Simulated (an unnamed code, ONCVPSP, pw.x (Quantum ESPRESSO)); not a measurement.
# tungsten: does the ONCV potential hold in the solid?

* Element: tungsten (W)
* Generator: ONCVPSP 4.0.1.1 (patched build)
* Type: optimised norm-conserving Vanderbilt (ONCV)
* Functional: LDA (Perdew-Wang 92)
* Relativity: scalar-relativistic
* Frozen core: [Kr] 4d10 4f14 5s2
* Valence charge: 12
* Reference configuration: 5p6 5d4 6s2
* Partial waves: 6s: rc 2.90 bohr, ncon 4, nbas 8, qcut 2.8 1/bohr, 2 projectors, debl 3.8 Ha; 5p: rc 2.05 bohr, ncon 4, nbas 8, qcut 7.8 1/bohr, 2 projectors, debl 2.9 Ha; 5d: rc 2.10 bohr, ncon 4, nbas 8, qcut 7.1 1/bohr, 3 projectors, debl 0.9 Ha
* Local potential: polynomial inside 1.80 bohr (lpopt 5, dvloc0 0 Ha)
* Core correction: Teter function, fcfact 3.75, rcfact 1.25

Crystal test: bcc W in pw.x 7.5, no spin, 15³ k-points, Fermi–Dirac smearing 0.01 Ry, cutoffs 50/200 Ry. The reference is all-electron LAPW (unnamed code) with the same functional, mesh and smearing; V0 and B0 come from Birch–Murnaghan fits to the pressures at five volumes. Errors are pseudo minus all-electron; Δ is the rms difference of the E(V) curves that follow from these fits, minima aligned, over ±6 % about the mean V0. Mesh and smearing are coarse, so the numbers serve the comparison and aren't converged zero-temperature values; the lattice is a test structure that the element need not adopt.

```json
{"V (Å³/atom)": "14.659", "P all-electron (GPa)": "18.54", "P pseudo (GPa)": "13.22"}
{"V (Å³/atom)": "15.044", "P all-electron (GPa)": "8.50", "P pseudo (GPa)": "3.73"}
{"V (Å³/atom)": "15.430", "P all-electron (GPa)": "-0.34", "P pseudo (GPa)": "-4.64"}
{"V (Å³/atom)": "15.816", "P all-electron (GPa)": "-8.12", "P pseudo (GPa)": "-12.01"}
{"V (Å³/atom)": "16.201", "P all-electron (GPa)": "-14.96", "P pseudo (GPa)": "-18.49"}
```

All-electron: a0 = 3.136 Å (V0 = 15.41 Å³/atom), B0 = 332.7 GPa.

Pseudopotential: mean pressure error (GPa): -4.36; a0 (Å): 3.122; a0 error (%): -0.44; B0 error (%): -0.1; Δ (meV/atom): 14.9. The largest radius (2.90 bohr) exceeds half the bond length (2.57 bohr), so the spheres overlap, which is one possible source of error among others. The generator flags a localised state at positive energy (s at 40 eV). Atomic configuration tests: 1 of 4 tests not solved or not reliable.

At the middle volume, how do free energy and pressure move when the wave cutoff is lowered (ecutrho kept at four times it)?

| cutoff (Ry) | shift of F (meV/atom) | shift of P (GPa) |
| --- | --- | --- |
| 22 | +1078.9 | -54.08 |
| 30 | +78.0 | -4.85 |
| 40 | +4.5 | -0.34 |

The run at the middle volume (120 k-points, 8 iterations) took about 22 s on one core of a shared host (Neoverse-N1, 64 threads, 124 GiB, load 53).
